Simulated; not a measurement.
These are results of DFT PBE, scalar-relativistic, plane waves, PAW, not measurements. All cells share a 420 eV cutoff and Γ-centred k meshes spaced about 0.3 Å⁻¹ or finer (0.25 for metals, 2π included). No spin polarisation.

These are static total energies at zero pressure.

Two forms of Zn4Te3O were relaxed alike.

A.

```cif
data_structure
_symmetry_space_group_name_H-M 'Pmm2'
_symmetry_Int_Tables_number 25
_cell_length_a 4.1551
_cell_length_b 8.4150
_cell_length_c 5.5540
_cell_angle_alpha 90.000
_cell_angle_beta 90.000
_cell_angle_gamma 90.000
_cell_volume 194.20
loop_
_atom_site_label
_atom_site_type_symbol
_atom_site_symmetry_multiplicity
_atom_site_Wyckoff_symbol
_atom_site_fract_x
_atom_site_fract_y
_atom_site_fract_z
_atom_site_occupancy
Zn1 Zn 2 g 0.00000 0.30436 0.95951 1
Zn2 Zn 1 c 0.50000 0.00000 0.47599 1
Zn3 Zn 1 d 0.50000 0.50000 0.58349 1
Te1 Te 2 h 0.50000 0.27245 0.25176 1
Te2 Te 1 a 0.00000 0.00000 0.76206 1
O1 O 1 b 0.00000 0.50000 0.75592 1
```

B.

```cif
data_structure
_symmetry_space_group_name_H-M 'P-43m'
_symmetry_Int_Tables_number 215
_cell_length_a 6.6244
_cell_length_b 6.6244
_cell_length_c 6.6244
_cell_angle_alpha 90.000
_cell_angle_beta 90.000
_cell_angle_gamma 90.000
_cell_volume 290.70
loop_
_atom_site_label
_atom_site_type_symbol
_atom_site_symmetry_multiplicity
_atom_site_Wyckoff_symbol
_atom_site_fract_x
_atom_site_fract_y
_atom_site_fract_z
_atom_site_occupancy
Zn1 Zn 4 e 0.17346 0.82654 0.82654 1
Te1 Te 3 d 0.00000 0.50000 0.00000 1
O1 O 1 a 0.00000 0.00000 0.00000 1
```

Task: Which is lower in energy, and by how much?

Result: A is lower, by 82 meV/atom. A has space group Pmm2 (No. 25), 24.3 Å³/atom and no gap on its mesh; B has space group P-43m (No. 215), 36.3 Å³/atom and a gap of 1.21 eV. Counting O or Te atoms around Zn (for each partner element, those within 1.25 times its shortest distance or 1.15 times the sum of covalent radii, where it is the nearest in units of that sum or under 1.3; a plus sign parts groups by distance over the sum of covalent radii; a slash parts the counts of unlike sites), A has Zn 2+2/4 and B has Zn 4. The denser one is the lower, and pressure would at first widen the difference. In A, Zn on a site of symmetry m is surrounded by 1 O at 2.00 Å and 3 Te at 2.65–2.79 Å; Te on a site of symmetry m is surrounded by 4 Zn at 2.61–2.66 Å; O has 2 Zn at 2.00 Å and 2 Zn at 2.29 Å; 3 more sites not described. In B, around Zn lie 1 O at 1.99 Å and 3 Te at 2.71 Å; Te is surrounded by 4 Zn at 2.71 Å and 2 O at 3.31 Å; around O lie 4 Zn at 1.99 Å and 6 Te at 3.31 Å. Both come from trial cells of a structure search, whose lowest cell (Pm, 26.0 Å³/atom) lies 42 meV/atom below the lower of the two.

Spin–orbit coupling, which can matter for Te, is left out. Kohn–Sham gaps at this level usually fall short of measured ones. The missing spin–orbit coupling can work the other way here. The zero gap of Pmm2 may come from the functional, which often closes small gaps. With atoms moved at random, A (by 42 meV/atom) fell into a lower structure. B had no clear such test and can be a saddle point. Some candidate types were left out of the draw beforehand, so a known form may be missing.

Run times: 3 of the runs behind this (PBE cell relaxation; inputs of 8 atoms) needed 36 s to 4.6 min of wall time each, on one thread of Intel Xeon 6975P-C (Granite Rapids). Launch command: `dft run input.yaml --threads 1 --pin off --max-ram 2560MiB --backend cpu --events-out ev --progress --plain --runs-dir out`. The hosts were shared, so the times are rough. The program was a development build.
